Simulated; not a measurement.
Al, A15: geometry optimisation

All numbers below come from an electronic-structure code, DFT, PBEsol, plane waves (420 eV) with PAW, scalar-relativistic. (PAW data from PBE, frozen cores regenerated.)

k-point mesh 5×5×5, Fermi-Dirac smearing 0.1 eV, no spin polarisation. Cell and atoms relax.

Starting structure:

```yaml
crystal:
  lattice:
    - [5.1021510852, 0.0, 0.0]
    - [0.0, 5.1021510852, 0.0]
    - [0.0, 0.0, 5.1021510852]
  atoms:
    - { symbol: Al, position: [0.0, 0.0, 0.0] }
    - { symbol: Al, position: [0.5, 0.5, 0.5] }
    - { symbol: Al, position: [0.25, 0.0, 0.5] }
    - { symbol: Al, position: [0.75, 0.0, 0.5] }
    - { symbol: Al, position: [0.5, 0.25, 0.0] }
    - { symbol: Al, position: [0.5, 0.75, 0.0] }
    - { symbol: Al, position: [0.0, 0.5, 0.25] }
    - { symbol: Al, position: [0.0, 0.5, 0.75] }
hamiltonian:
  xc: pbesol
  pseudopotentials:
    kind: paw
    paw:
      Al: "pseudopotentials/Al.paw"
basis:
  ecutwfc: 420
  fft_grid_basis: typed
kpoints:
  mp_grid: { grid: [5, 5, 5], shift: [0, 0, 0] }
magnetization:
  spin_polarized: false
scf:
  occupations: { method: fermi_dirac, width: 0.1 }
relax:
  max_steps: 60
  f_tol: 0.01
  cell: {}
```

Question: What cell does the relaxation end in?

Answer: Pm-3n with a = 5.102 Å; 16.60 Å³ per atom against 16.60 at the start (0.0 %).

Question: How much energy does the relaxation gain?

Answer: 0.0 meV per atom.

Path of the relaxation (the plane waves are chosen anew near the end, which can shift the energy a little):

| step | E − E(final) (meV/atom) | V (Å³/atom) | P (GPa) | max force (eV/Å) |
| --- | --- | --- | --- | --- |
| 0 | 0.00 | 16.602 | -0.01 | 0.000 |
| 1 | 0.00 | 16.602 | -0.01 | 0.000 |

Cost: a run of the PBEsol relaxation behind this (8 atoms in its input) needed 1.1 s (wall time) on 4 threads of Intel Xeon Platinum 8259CL (Skylake/Cascade Lake), with a peak memory of 0.46 GiB. Launch command: `dft run input.yaml --threads 4 --pin off --max-ram 8192MiB --backend cpu --events-out ev --progress --plain --runs-dir out`. The host was shared with other jobs. The program was a development build.
